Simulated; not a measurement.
**An I vacancy in zincblende CuI, 63 atoms, charge 0**

All numbers below come from an electronic-structure code, DFT, PBEsol, PAW, plane waves.

Command:

```sh
dft run in.yaml --threads 8 --pin off --max-ram 118750MiB --runs-dir r --events-out ev --progress --plain --backend cuda --devices 0, --max-vram 170GiB
```

The input less its lattice and atoms (starting moments on atoms near the defect: 1 μB in all):

```yaml
crystal:
  symmetry: { detect: false }
kpoints:
  mp_grid: { grid: [1, 1, 1], shift: [0.25, 0.25, 0.25] }
hamiltonian:
  xc: pbesol
magnetization:
  spin_polarized: true
scf:
  occupations: { method: fermi_dirac, width: 0.01 }
relax:
  f_tol: 0.03
  max_steps: 80
  escape_saddle: false
  adjacent_minimum: "off"
output:
  forces: true
  eigenvalues: true
  populations: true
```

Start:

```
Cu I
1.0
    11.88167    0.00000    0.00000
     0.00000   11.88167    0.00000
     0.00000    0.00000   11.88167
Cu I
32 31
Direct
  0.00233 0.00078 0.99791
  0.99739 0.99913 0.50136
  0.00063 0.49858 0.00080
  0.00061 0.50122 0.50019
  0.50036 0.00201 0.00111
  0.50190 0.00133 0.50046
  0.49960 0.49976 0.99738
  0.50440 0.49915 0.50094
  0.24888 0.25135 0.00156
  0.24978 0.25087 0.49933
  0.24964 0.75389 0.99973
  0.25089 0.74918 0.49853
  0.75321 0.25127 0.99830
  0.74917 0.25103 0.49925
  0.74795 0.75037 0.00151
  0.74888 0.75035 0.49921
  0.25030 0.99937 0.25090
  0.24821 0.00080 0.74980
  0.25087 0.49685 0.24918
  0.24998 0.49987 0.74857
  0.74894 0.99904 0.24674
  0.74607 0.99681 0.74978
  0.74667 0.49879 0.24996
  0.74651 0.49951 0.74973
  0.99979 0.25051 0.25061
  0.99992 0.25029 0.74932
  0.99846 0.74870 0.25201
  0.99923 0.74986 0.74778
  0.49832 0.25025 0.24911
  0.50044 0.25139 0.74864
  0.50241 0.74908 0.24949
  0.50034 0.74949 0.75050
  0.12465 0.12676 0.12721
  0.12425 0.12447 0.62269
  0.12621 0.62476 0.12104
  0.12684 0.62742 0.62480
  0.62395 0.12308 0.12392
  0.62564 0.12591 0.62334
  0.62419 0.62535 0.12604
  0.37479 0.37468 0.12370
  0.37258 0.37590 0.62056
  0.37673 0.87578 0.12291
  0.37233 0.87223 0.62701
  0.87640 0.37689 0.12489
  0.87533 0.37439 0.62425
  0.87554 0.87569 0.12386
  0.87453 0.87403 0.62618
  0.37770 0.12467 0.37511
  0.37573 0.12215 0.87616
  0.37611 0.62530 0.37408
  0.37591 0.62340 0.87585
  0.87698 0.12454 0.37456
  0.87335 0.12624 0.87582
  0.87576 0.62484 0.37523
  0.87496 0.62432 0.87549
  0.12370 0.37625 0.37621
  0.12413 0.37588 0.87624
  0.12247 0.87709 0.37781
  0.12313 0.87533 0.87563
  0.62895 0.37532 0.37672
  0.62426 0.37701 0.87355
  0.62324 0.87364 0.37413
  0.62281 0.87899 0.87573
```

Steps:

```tsv
step	energy less the first (eV)	largest force component (eV/Å)
start	0.000	0.489
1	-0.192	0.104
2	-0.213	0.056
3	-0.221	0.020
4	-0.223	0.023
5	-0.226	0.030
6	-0.236	0.059
7	-0.250	0.097
8	-0.291	0.180
9	-0.396	0.341
10	-0.638	0.426
11	-0.903	0.222
12	-0.963	0.097
13	-0.981	0.057
14	-0.997	0.072
15	-1.021	0.061
16	-1.064	0.133
17	-1.149	0.259
18	-1.295	0.421
19	-1.507	0.553
20	-1.744	0.482
21	-1.883	0.149
22	-1.898	0.024
23	-1.898	0.024
24	-1.900	0.026
```

A structure on the way, about -0.22 eV from the start:

```
Cu I
1.0
    11.88167    0.00000    0.00000
     0.00000   11.88167    0.00000
     0.00000    0.00000   11.88167
Cu I
32 31
Direct
  0.00010 0.00033 0.99983
  0.99875 0.99904 0.50145
  0.99847 0.50201 0.99841
  0.00067 0.50028 0.49999
  0.50153 0.99883 0.99849
  0.49998 0.00093 0.49998
  0.50006 0.50038 0.00054
  0.50033 0.50070 0.50051
  0.25025 0.25053 0.99976
  0.25161 0.25193 0.50136
  0.25218 0.74806 0.99828
  0.24943 0.75104 0.50017
  0.74786 0.25256 0.99808
  0.75088 0.24960 0.50021
  0.75091 0.75088 0.00062
  0.74714 0.74737 0.50309
  0.25024 0.00005 0.25027
  0.25226 0.99833 0.74761
  0.25151 0.50179 0.25149
  0.24920 0.50038 0.75074
  0.74798 0.99855 0.25197
  0.75054 0.00096 0.75074
  0.75058 0.50024 0.24927
  0.74550 0.50488 0.74552
  0.99992 0.25055 0.25034
  0.99795 0.25252 0.74766
  0.99818 0.74807 0.25205
  0.00070 0.75070 0.75072
  0.50130 0.25167 0.25137
  0.50008 0.24949 0.75080
  0.50007 0.75085 0.24933
  0.50393 0.74619 0.74628
  0.12473 0.12497 0.12471
  0.12470 0.12508 0.62499
  0.12462 0.62526 0.12455
  0.12467 0.62507 0.62472
  0.62504 0.12496 0.12450
  0.62479 0.12488 0.62479
  0.62485 0.62509 0.12456
  0.37483 0.37521 0.12497
  0.37697 0.37719 0.62607
  0.37481 0.87466 0.12393
  0.37815 0.87159 0.62405
  0.87444 0.37502 0.12391
  0.87125 0.37852 0.62400
  0.87465 0.87491 0.12547
  0.87207 0.87229 0.62563
  0.37487 0.12534 0.37485
  0.37475 0.12409 0.87436
  0.37703 0.62619 0.37698
  0.37787 0.62421 0.87148
  0.87445 0.12428 0.37475
  0.87450 0.12589 0.87454
  0.87149 0.62415 0.37779
  0.87168 0.62571 0.87164
  0.12515 0.37521 0.37491
  0.12378 0.37501 0.87436
  0.12387 0.87462 0.37480
  0.12568 0.87476 0.87446
  0.62586 0.37703 0.37691
  0.62407 0.37841 0.87133
  0.62402 0.87194 0.37773
  0.62550 0.87198 0.87180
```

End:

```
Cu I
1.0
    11.88167    0.00000    0.00000
     0.00000   11.88167    0.00000
     0.00000    0.00000   11.88167
Cu I
32 31
Direct
  0.99936 0.99973 0.99944
  0.99537 0.99567 0.50439
  0.99518 0.50476 0.99500
  0.99666 0.50122 0.50118
  0.50450 0.99552 0.99507
  0.50095 0.99690 0.50109
  0.50123 0.50129 0.99665
  0.54816 0.54788 0.54933
  0.25146 0.25174 0.99918
  0.25522 0.25548 0.50360
  0.25516 0.74639 0.99509
  0.25310 0.75021 0.50065
  0.74601 0.25535 0.99528
  0.74992 0.25349 0.50071
  0.75001 0.75033 0.99548
  0.69411 0.69453 0.54739
  0.25144 0.99970 0.25122
  0.25502 0.99568 0.74591
  0.25507 0.50426 0.25498
  0.25331 0.50128 0.74974
  0.74598 0.99554 0.25506
  0.75021 0.99608 0.74994
  0.75001 0.50128 0.25317
  0.69509 0.54765 0.69527
  0.99931 0.25179 0.25124
  0.99536 0.25542 0.74599
  0.99536 0.74631 0.25490
  0.99568 0.75041 0.75007
  0.50394 0.25557 0.25511
  0.50101 0.25354 0.74979
  0.50076 0.75018 0.25315
  0.54741 0.69465 0.69546
  0.12509 0.12545 0.12494
  0.12508 0.12541 0.62516
  0.12498 0.62567 0.12480
  0.12463 0.62561 0.62523
  0.62531 0.12525 0.12495
  0.62534 0.12497 0.62515
  0.62534 0.62565 0.12459
  0.37671 0.37704 0.12481
  0.38473 0.38493 0.62250
  0.37636 0.87380 0.12452
  0.38516 0.86499 0.62839
  0.87349 0.37672 0.12453
  0.86458 0.38564 0.62862
  0.87323 0.87357 0.12477
  0.86478 0.86504 0.62096
  0.37676 0.12521 0.37655
  0.37632 0.12501 0.87335
  0.38438 0.62292 0.38438
  0.38561 0.62881 0.86459
  0.87350 0.12497 0.37612
  0.87342 0.12522 0.87324
  0.86481 0.62869 0.38545
  0.86440 0.62108 0.86427
  0.12489 0.37705 0.37655
  0.12474 0.37670 0.87333
  0.12465 0.87387 0.37607
  0.12487 0.87373 0.87322
  0.62265 0.38488 0.38449
  0.62872 0.38573 0.86457
  0.62834 0.86494 0.38542
  0.62099 0.86484 0.86437
```

The calculation finished and met its thresholds.

Time: 42 s of wall time on one NVIDIA GB200 with 8 processor threads, on a host shared with other runs; peak host memory 2.4 GiB.

Q: How much energy did the relaxation gain, and which atom moved most?

A: 1.90 eV in 24 steps, from a start with small random displacements; atom 16 (Cu) moved 1.09 Å, the median atom 0.05 Å (drift of the whole cell removed).

The moment started at 1 μB and ended at 0.0 μB; no other spin state is shown. The program warned that the state may not be the lowest. The one k point has no symmetry partners, which can distort the end along one axis.
